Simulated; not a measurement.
Level of theory: DFT PBE, scalar-relativistic, plane waves, PAW. All cells share a 420 eV cutoff and Γ-centred k meshes spaced about 0.3 Å⁻¹ or finer (0.25 for metals, 2π included). No spin polarisation.

Relaxed forms of Ga4TeO:

Cell 1.

```
Ga Te O
1.0
     4.56216    0.00000    0.00000
     0.74188    4.80667    0.00000
     1.30813    0.87481    6.33391
Ga Te O
4 1 1
Direct
  0.06138 0.46089 0.72308
  0.35686 0.26881 0.36840
  0.52844 0.67299 0.71273
  0.74386 0.66390 0.23248
  0.20944 0.00920 0.01695
  0.60002 0.92421 0.44636
```

Cell 2.

```
Ga Te O
1.0
     5.59682    0.00000    0.00000
    -2.79841    4.84699    0.00000
     0.00000    0.00000    7.30322
Ga Te O
4 1 1
Direct
  0.82421 0.17579 0.54277
  0.82421 0.64842 0.54277
  0.35158 0.17579 0.54277
  0.33333 0.66667 0.34314
  0.00000 0.00000 0.22465
  0.00000 0.00000 0.68064
```

Question: Order them by Kohn–Sham gap, widest first, and say which is lowest in energy.

Answer: Gaps on the mesh: 0.98 eV for cell 2, none for cell 1. Lowest in energy is cell 1; cell 2 lies 184 meV/atom higher. The widest gap doesn't belong to the lowest form. Counting O or Te atoms around Ga (for each partner element, those within 1.25 times its shortest distance or 1.15 times the sum of covalent radii, where it is the nearest in units of that sum or under 1.3; a plus sign parts groups by distance over the sum of covalent radii; the shortest distance is added where it exceeds 1.18 times the sum of covalent radii; a slash parts the counts of unlike sites): cell 1 (P1, 23.1 Å³/atom) has Ga 1/1+1/2/3; cell 2 (P3m1, 33.0 Å³/atom) has Ga 2/3 from 3.3 Å.

Gaps are read on each cell's k mesh and can be smaller between its points; Kohn–Sham gaps at this level usually fall short of measured ones, and a small gap can close altogether. No dispersion correction is applied, so the spacing and binding between layers, chains or molecules are poorly described (P3m1), and this can change margins and order among such cells. Spin–orbit coupling, which can matter for Te, is left out. The zero gap of P1 may come from the functional, which often closes small gaps, or the cell may be a true semimetal. Cells relaxed within their symmetry can be saddle points. Some types were kept out of the candidates beforehand, so the set may lack a known form.

Of two of the runs behind this (PBE cell relaxation; inputs of 6 atoms), the shorter needed 2.9 min of wall time and the longer 3.6 min, on 1 to 4 threads of Arm Neoverse V2. Launch command of the longer: `dft run input.yaml --threads 1 --pin off --max-ram 2560MiB --backend cpu --events-out ev --progress --plain --runs-dir out`. The hosts were shared, and the program was a development build.
